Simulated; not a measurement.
# ClF3: a short molecular-dynamics run

A trajectory of ClF3, a randomly packed cell with 16 atoms that was not relaxed first: 30 steps of 1 fs under a Langevin thermostat at 2000 K.

All numbers below are computed with an electronic-structure code (DFT PBE, plane waves, PAW, scalar-relativistic, no spin polarisation).

## (1) Starting point

The cell holds 16 atoms (Cl4F12): a = 6.391 Å, b = 5.892 Å, c = 8.095 Å, α = 101.92°, β = 74.09°, γ = 75.03°.

As a file:

```xyz
16
Lattice="6.2004 1.0685 1.1199 0.8061 5.7079 -1.2208 0.8543 -0.1248 8.0490" Properties=species:S:1:pos:R:3 pbc="T T T"
Cl    5.8123    5.7470    6.4923
Cl    4.2483    1.9757    4.7665
Cl    5.0842    4.6641    3.6237
Cl    1.6338    5.5151    3.1113
F     2.6041    4.0099    5.0671
F     1.9054    5.3024    6.8157
F     0.9033    2.6083    4.1319
F     2.9857    1.8519    7.8292
F     1.1351    2.2232    1.8545
F     1.2928    2.6290    6.4337
F     3.3991    3.0372    2.1786
F     5.5324    5.4629    1.0693
F     5.6167    2.9308    1.4282
F     1.5352    4.2190    0.7079
F     2.7562    0.8611    2.7706
F     3.9120    3.8322    6.9988
```

## (2) Dynamics

input.yaml

```yaml
crystal:
  lattice:
    - [6.20039, 1.068488, 1.119882]
    - [0.806087, 5.707927, -1.220755]
    - [0.854293, -0.124781, 8.049]
  atoms:
    - { symbol: Cl, position: [0.704984, 0.893333, 0.844002] }
    - { symbol: Cl, position: [0.576878, 0.250163, 0.549865] }
    - { symbol: Cl, position: [0.664631, 0.702867, 0.464337] }
    - { symbol: Cl, position: [0.065834, 0.965351, 0.523791] }
    - { symbol: F, position: [0.236126, 0.673589, 0.698834] }
    - { symbol: F, position: [0.049568, 0.941153, 0.982621] }
    - { symbol: F, position: [0.00428, 0.468932, 0.583869] }
    - { symbol: F, position: [0.31004, 0.28768, 0.973188] }
    - { symbol: F, position: [0.0962, 0.377487, 0.274274] }
    - { symbol: F, position: [0.027307, 0.474438, 0.867477] }
    - { symbol: F, position: [0.451091, 0.453715, 0.276718] }
    - { symbol: F, position: [0.765328, 0.817087, 0.150289] }
    - { symbol: F, position: [0.843552, 0.358052, 0.114376] }
    - { symbol: F, position: [0.129484, 0.718824, 0.17895] }
    - { symbol: F, position: [0.391923, 0.084106, 0.302443] }
    - { symbol: F, position: [0.427089, 0.611172, 0.902791] }
kpoints:
  mp_grid: { grid: [3, 3, 2] }
magnetization:
  spin_polarized: false
scf:
  occupations: { method: fermi_dirac, width: 0.05 }
hamiltonian:
  pseudopotentials: { kind: paw }
  xc: pbe
basis:
  ecutwfc: 420
md:
  timestep: 1.0
  n_steps: 30
  ensemble: nvt_langevin
  temperature: 2000.0
  initial_velocities: maxwell_boltzmann
  seed: 371924
```

The run is started by

```console
> dft run input.yaml --threads 2 --pin off --max-ram 2560MiB --backend cpu --events-out ev --progress --plain --runs-dir out
```

Before running it: what results should come out? Wanted: temperature, first and last step; temperature, second half; potential energy, second half; mean square displacement, second half.

As calculated:

```
                             quantity                             value
                               length                  30 steps of 1 fs
     temperature, first and last step                   1875 and 4651 K
             temperature, second half  mean 3142 K, from 2093 to 4651 K
        potential energy, second half      -171 meV/atom from the start
mean square displacement, second half              F 0.125, Cl 0.094 Å²
```

What this shows: Against a set 2000 K the second half averages 3142 K, going from 2093 to 4651 K over that half; the potential energy of that half lies 171 meV/atom under the start, so the atoms have moved to lower-lying arrangements, and the energy set free heats the cell. Over the second half F atoms stand 0.4 Å (root mean square) from where they began, and the farthest move is 0.8 Å. 30 fs on 16 atoms is far too short and small for converged averages.

The run behind this (16 atoms in its input) took 1.8 min on 2 threads of AMD EPYC 9R45 (Zen 5), with a peak memory of 0.74 GiB. The host was shared with other jobs. The program was a development build.
